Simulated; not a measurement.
Polymorphs and borrowed structures of Cd2SnS4

Cd2SnS4 was placed in 7 structures, borrowed from other compounds or built from prototypes, and relaxed with PBEsol and then r2SCAN+rVV10 in a plane-wave code, symmetry kept. Energies are static, from a final single point; gaps are the least over its mesh and special points. The cells were built from prototypes, so some may not be known phases; spin polarisation is off.

```csv
start,ends in,volume (Å³/atom),"energy, r2SCAN+rVV10 (meV/atom)","gap, r2SCAN+rVV10 (eV)",shaken (PBEsol)
Cu2HgI4 type (No. 111),P-42m,25.60,9,1.79,returns (7 atoms)
K2PdCl4 type (No. 123),P4/mmm,22.56,537,metal,falls 485 meV
K2MgH4 type (No. 139),I4/mmm,23.29,526,metal,falls 390 meV
Ti2NiS4 type (No. 12),C2/m,22.42,38,0.86,returns (7 atoms)
Al2ZnS4 type (No. 82),I-4,25.11,0,1.78,returns (7 atoms)
Al2ZnSe4 type (No. 6),Pm,25.64,206,0.01,falls 70 meV
Cu2HgI4 type (No. 121),I-42m,26.00,3,2.02,returns (7 atoms)
```
Energies count from the lowest cell; the last column tells what a randomly displaced small cell does when relaxed without symmetry, which tests only the distortions that fit it.

The two lowest cells, from Al2ZnS4 type (No. 82) and Cu2HgI4 type (No. 121), differ by 3 meV an atom, too little for a functional to decide. With PBEsol some shaken cells land within 15 meV an atom of the lowest symmetric one. Other structures, not tried here, could lie lower.

The cells shaken are PBEsol's, whose volumes can differ from those tabled by ten per cent. The falls are PBEsol's, in meV an atom on the shaken cell's own mesh; a cell that falls isn't a minimum, and its place in the table may change once it distorts.

The cells in order of energy (the first three):
- Al2ZnS4 type (No. 82): I-4, 25.11 Å³ an atom. Cd has 4 S at 2.55 Å; Cd has 4 S at 2.54 Å; Sn has 4 S at 2.41 Å; S has 1 Sn at 2.41 Å and 2 Cd at 2.54–2.55 Å.
- Cu2HgI4 type (No. 121): I-42m, 26.00 Å³ an atom. Around Cd lie 4 S at 2.54 Å; around Sn lie 4 S at 2.41 Å; around S lie 1 Sn at 2.41 Å and 2 Cd at 2.54 Å.
- Cu2HgI4 type (No. 111): P-42m, 25.60 Å³ an atom. Cd is surrounded by 4 S at 2.54 Å; Sn is surrounded by 4 S at 2.41 Å; S is surrounded by 1 Sn at 2.41 Å and 2 Cd at 2.54 Å.

The lowest symmetric cell:
```
Cd Sn S
1.0
    -2.79329    2.79329    5.63277
     2.79329   -2.79329    5.63277
     2.79329    2.79329   -5.63277
Cd Sn S
2 1 4
Direct
  0.50000 0.50000 0.00000
  0.25000 0.75000 0.50000
  0.00000 0.00000 0.00000
  0.08369 0.13069 0.47802
  0.65266 0.60567 0.52198
  0.39433 0.91631 0.04699
  0.86931 0.34734 0.95301
```

Spin-orbit coupling is left out.

Wall time of the runs with 7 atoms in the input: r2SCAN+rVV10 single point (7 runs), 8.9 to 59 s each; PBEsol relaxation (14 runs), 15 s to 5.1 min each; r2SCAN+rVV10 relaxation (7 runs), 37 s to 2.8 min each. They ran on 4 threads of various AMD EPYC and Arm Neoverse processors. Launch command: `dft run input.yaml --threads 4 --pin off --max-ram 4608MiB --backend cpu --events-out ev --progress --plain --runs-dir out`. The times give a sense of scale, and aren't a controlled comparison. The hosts were shared, and the program was a development build.
